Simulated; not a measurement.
Molecular dynamics on a 2×2×1 supercell (16 atoms) of Cd2SeS (ordering on zincblende), relaxed with r2SCAN. Forces come from PBE in a PAW code: Langevin thermostat and barostat (NPT), 450 K, steps of 2 fs. Spin polarisation is off, nuclei are classical, and the run is far too short for thermal averages. The structure comes from a prototype and may be hypothetical.

```yaml
crystal:
  lattice:
    - [8.4954953613, 0.0, 0.0]
    - [0.0, 8.4954953613, 0.0]
    - [0.0, 0.0, 6.0010680162]
  atoms:
    - { symbol: S, position: [0.0, 0.0, 0.0] }
    - { symbol: Cd, position: [0.0, 0.25, 0.7619663852] }
    - { symbol: Se, position: [0.25, 0.25, 0.5] }
    - { symbol: Cd, position: [0.25, 0.0, 0.2380336148] }
    - { symbol: S, position: [0.0, 0.5, 0.0] }
    - { symbol: Cd, position: [0.0, 0.75, 0.7619663852] }
    - { symbol: Se, position: [0.25, 0.75, 0.5] }
    - { symbol: Cd, position: [0.25, 0.5, 0.2380336148] }
    - { symbol: S, position: [0.5, 0.0, 0.0] }
    - { symbol: Cd, position: [0.5, 0.25, 0.7619663852] }
    - { symbol: Se, position: [0.75, 0.25, 0.5] }
    - { symbol: Cd, position: [0.75, 0.0, 0.2380336148] }
    - { symbol: S, position: [0.5, 0.5, 0.0] }
    - { symbol: Cd, position: [0.5, 0.75, 0.7619663852] }
    - { symbol: Se, position: [0.75, 0.75, 0.5] }
    - { symbol: Cd, position: [0.75, 0.5, 0.2380336148] }
kpoints:
  mp_grid: { grid: [2, 2, 2] }
hamiltonian:
  xc: pbe
scf:
  occupations: { method: fermi_dirac, width: 0.039 }
md:
  ensemble: npt_langevin
  temperature: 450
  timestep: 2.0
  n_steps: 20
  initial_velocities: maxwell_boltzmann
  seed: 6678
```

Command: `dft run input.yaml --threads 4 --pin off --max-ram 3686MiB --backend cpu --events-out ev --progress --plain --runs-dir out`.

Question: It ran on 4 threads of Intel(R) Xeon(R) Processor @ 2.50GHz (Skylake/Cascade Lake), on a shared host. About how long did it take, and how much host memory at the peak?

Answer: About 4.3 min, with a peak of 1.9 GiB.

| step | t (fs) | T (K) | free energy F from step 0 (meV/atom) | kinetic energy (meV/atom) | pressure (GPa) | volume (Å³/atom) | largest force (eV/Å) |
| --- | --- | --- | --- | --- | --- | --- | --- |
| 0 | 0 | 422 | 0.0 | 54.5 | 1.69 | 27.07 | 0.01 |
| 1 | 2 | 448 | 0.2 | 57.9 | 1.71 | 27.07 | 0.10 |
| 2 | 4 | 433 | 0.8 | 56.0 | 1.71 | 27.07 | 0.19 |
| 3 | 6 | 447 | 1.5 | 57.8 | 1.70 | 27.08 | 0.29 |
| 4 | 8 | 376 | 2.4 | 48.5 | 1.61 | 27.11 | 0.39 |
| 5 | 10 | 334 | 3.5 | 43.2 | 1.52 | 27.16 | 0.49 |
| 6 | 12 | 340 | 4.7 | 43.9 | 1.44 | 27.21 | 0.59 |
| 7 | 14 | 307 | 6.0 | 39.7 | 1.32 | 27.27 | 0.68 |
| 8 | 16 | 284 | 7.5 | 36.8 | 1.21 | 27.33 | 0.78 |
| 9 | 18 | 246 | 9.0 | 31.8 | 1.11 | 27.39 | 0.86 |
| 10 | 20 | 221 | 10.7 | 28.6 | 1.03 | 27.43 | 0.94 |
| 11 | 22 | 202 | 12.3 | 26.1 | 0.96 | 27.48 | 1.00 |
| 12 | 24 | 220 | 14.0 | 28.4 | 0.89 | 27.53 | 1.06 |
| 13 | 26 | 230 | 15.6 | 29.7 | 0.80 | 27.60 | 1.12 |
| 14 | 28 | 208 | 17.1 | 26.9 | 0.70 | 27.66 | 1.16 |
| 15 | 30 | 234 | 18.6 | 30.2 | 0.63 | 27.72 | 1.20 |
| 16 | 32 | 214 | 20.1 | 27.7 | 0.54 | 27.78 | 1.23 |
| 17 | 34 | 199 | 21.2 | 25.7 | 0.44 | 27.84 | 1.24 |
| 18 | 36 | 210 | 22.0 | 27.1 | 0.36 | 27.89 | 1.26 |
| 19 | 38 | 218 | 22.8 | 28.2 | 0.28 | 27.95 | 1.28 |
| 20 | 40 | 240 | 23.6 | 31.0 | 0.22 | 28.00 | 1.28 |

The temperature starts at 422 K, is lowest at step 17 (199 K, 34 fs) and ends at 240 K. The thermostat hasn't had time to restore it. The atoms start on their lattice sites with kinetic energy alone, so much of it first passes into potential energy.

Positions (Å) and forces (eV/Å) at step 20:
```
cell (Å): 8.591 0.000 0.000; 0.000 8.591 0.000; 0.000 0.000 6.069
S    0.013   0.015   0.015    -0.166  -0.156  -0.344
Cd  -0.110   2.121   4.653     0.319   0.375  -0.241
Se   2.156   2.088   2.932    -0.332   0.611   1.041
Cd   2.135   0.053   1.429    -0.262  -0.394   0.022
S   -0.097   4.338   0.057     0.217  -0.218  -0.231
Cd   0.131   6.433   4.624    -0.312  -0.088  -0.100
Se   2.234   6.490   3.005    -0.362  -0.246  -0.044
Cd   2.143   4.284   1.479    -0.429   0.069   0.006
S    4.134  -0.017   0.014     1.195   0.208  -0.415
Cd   4.334   2.172   4.577    -0.353  -0.265   0.082
Se   6.396   2.182   2.921     0.233  -0.326   0.574
Cd   6.512   0.013   1.425    -0.540  -0.248  -0.060
S    4.209   4.232   0.041     0.118   0.339  -0.655
Cd   4.307   6.495   4.618     0.207  -0.210   0.148
Se   6.450   6.422   2.979     0.171   0.356   0.508
Cd   6.282   4.315   1.457     0.296   0.193  -0.292
```
